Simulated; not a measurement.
What DFT gives for NaHClO

```yaml
crystal:
  lattice:
    - [5.89668, 0.00000, 0.00000]
    - [0.00000, 7.08132, 0.00000]
    - [-2.73630, 0.00000, 5.90024]
  atoms:
    - { symbol: Na, position: [0.25375, 0.11786, 0.96807] }
    - { symbol: Na, position: [0.24625, 0.61786, 0.03193] }
    - { symbol: Na, position: [0.74625, 0.88214, 0.03193] }
    - { symbol: Na, position: [0.75375, 0.38214, 0.96807] }
    - { symbol: O, position: [0.15080, 0.35250, 0.11890] }
    - { symbol: O, position: [0.34920, 0.85250, 0.88110] }
    - { symbol: O, position: [0.84920, 0.64750, 0.88110] }
    - { symbol: O, position: [0.65080, 0.14750, 0.11890] }
    - { symbol: H, position: [0.22393, 0.34941, 0.29320] }
    - { symbol: H, position: [0.27607, 0.84941, 0.70680] }
    - { symbol: H, position: [0.77607, 0.65059, 0.70680] }
    - { symbol: H, position: [0.72393, 0.15059, 0.29320] }
    - { symbol: Cl, position: [0.32180, 0.40900, 0.68860] }
    - { symbol: Cl, position: [0.17820, 0.90900, 0.31140] }
    - { symbol: Cl, position: [0.67820, 0.59100, 0.31140] }
    - { symbol: Cl, position: [0.82180, 0.09100, 0.68860] }
```

Method: r2SCAN, no spin polarisation; PAW, plane waves to 500 eV, 5×4×5 Γ-centred mesh, gaussian occupations (width 0.0589 eV), atoms fixed.

(1) What does the stress say?

(2) Which element gives electrons and which takes them?

(3) Is it stable against the elements?

(4) Which atom feels the largest force, and which way?

(5) What happens at the Fermi level?

Origin: a known structure type with other elements, at an estimated volume, so it need not be a known compound. Caveats: many states at the Fermi level without spin polarisation, so a magnetic state may lie lower; the Fermi level lies in a narrow band between gaps, which spin or distortion may split; atoms or cell far from equilibrium.

## Answers

(1) The pressure is 3.2 GPa (compression positive), so with the atoms held at these fractions the cell would first expand; the forces are large, so a full relaxation may end otherwise. The principal stresses -3.0, 4.9, 7.8 GPa differ, so its shape would change too.

(2) Bader charges in e: Na +0.86, H +0.57, Cl -0.46, O -0.97. In the mean Na gives up most and O takes most.

(3) -0.80 eV an atom against the elements' usual phases (free molecules for gases, crystals otherwise, with no correction for O₂ or N₂), so it is bound against them; other compounds may still compete. Relaxing would lower it.

(4) The largest is on O7 (and as large on other atoms): 3.15 eV/Å, components (-0.02, 0.44, -3.12). It makes 7° with the line to a nearest neighbour, H11 at 1.03 Å, pointing towards it.

(5) It is a metal on this mesh, though the bands barely overlap, with about 24 states/eV a cell as the mean within 0.25 eV of the Fermi level, mostly O p (56 %) and Cl p (43 %).

Run time: the run behind this (16 atoms in its input) took 4.5 min of wall time on one thread of Intel Xeon Platinum 8375C (Ice Lake). Command: `dft run input.yaml --threads 1 --pin off --max-ram 2560MiB --backend cpu --events-out ev --progress --plain --runs-dir out`. The host was shared with other jobs. The program was a development build.
